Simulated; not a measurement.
Below is a relaxed structure of Si3GeO8. The cell was found from a structure generator's guess, not taken from experiment.

These are results of an electronic-structure code, DFT PBE, scalar-relativistic, plane waves, PAW, not measurements. Cutoff 420 eV, Γ-centred mesh, Gaussian smearing, no spin polarisation.

```xyz
12
Lattice="3.0249 -3.0506 0.0000 3.0249 3.0506 0.0000 0.0000 0.0000 5.4942" Properties=species:S:1:pos:R:3 pbc="T T T"
Si    0.0000    0.0000    4.0972
Si    0.0000    0.0000    1.3969
Si    3.0249    0.0000    2.7471
Ge    3.0249    0.0000    0.0000
O     4.2197    0.0000    4.0546
O     4.2197    0.0000    1.4396
O     3.0249   -1.9245    0.0000
O     3.0249   -1.8746    2.7471
O     1.8302    0.0000    4.0546
O     1.8302    0.0000    1.4396
O     3.0249    1.9245    0.0000
O     3.0249    1.8746    2.7471
```

Energies over the elements count from the elements' standard structures at the same level (O₂ as a molecule), with no fitted energy shifts.

Question: What space group does it have?

Answer: Cmmm (No. 65), with Si and Ge ordered on rutile sites. Conventional cell: a = 6.050 Å, b = 6.101 Å, c = 5.494 Å. Si on a site of symmetry mm2 is surrounded by 6 O at 1.79–1.83 Å; Si on a site of symmetry mmm has 6 O at 1.77–1.87 Å; around Ge lie 6 O at 1.87–1.92 Å; around O on a site of symmetry m lie 2 Si at 1.77–1.83 Å and 1 Ge at 1.87 Å; 2 more sites not described.

Question: How far does it lie from the elements in energy?

Answer: −2.319 eV/atom.

Question: Is it a metal?

Answer: No, the gap on the 6×6×4 mesh is 3.57 eV.

The last run used a 6×6×4 mesh (in the run's order of axes) for its 12-atom cell and Gaussian smearing of 0.02 eV. Kohn–Sham gaps at this level usually fall short of measured ones. A later test with randomly moved atoms came back to the same energy, though modes that don't fit the test's cell weren't probed. Another cell of Si3GeO8 relaxed alike, in P-4, lies 157 meV/atom lower, so this cell isn't the stable form at this level.

Wall times with 12 atoms in the input, where recorded: PBE single point, 3.4 s; PBE cell relaxation (3 runs), 15 to 44 s each. They ran on one thread of AMD EPYC 9R45 (Zen 5). Launch command: `dft run input.yaml --threads 1 --pin off --max-ram 2560MiB --backend cpu --events-out ev --progress --plain --runs-dir out`. Each time covers all that its run computed. The hosts were shared with other jobs. The program was a development build.
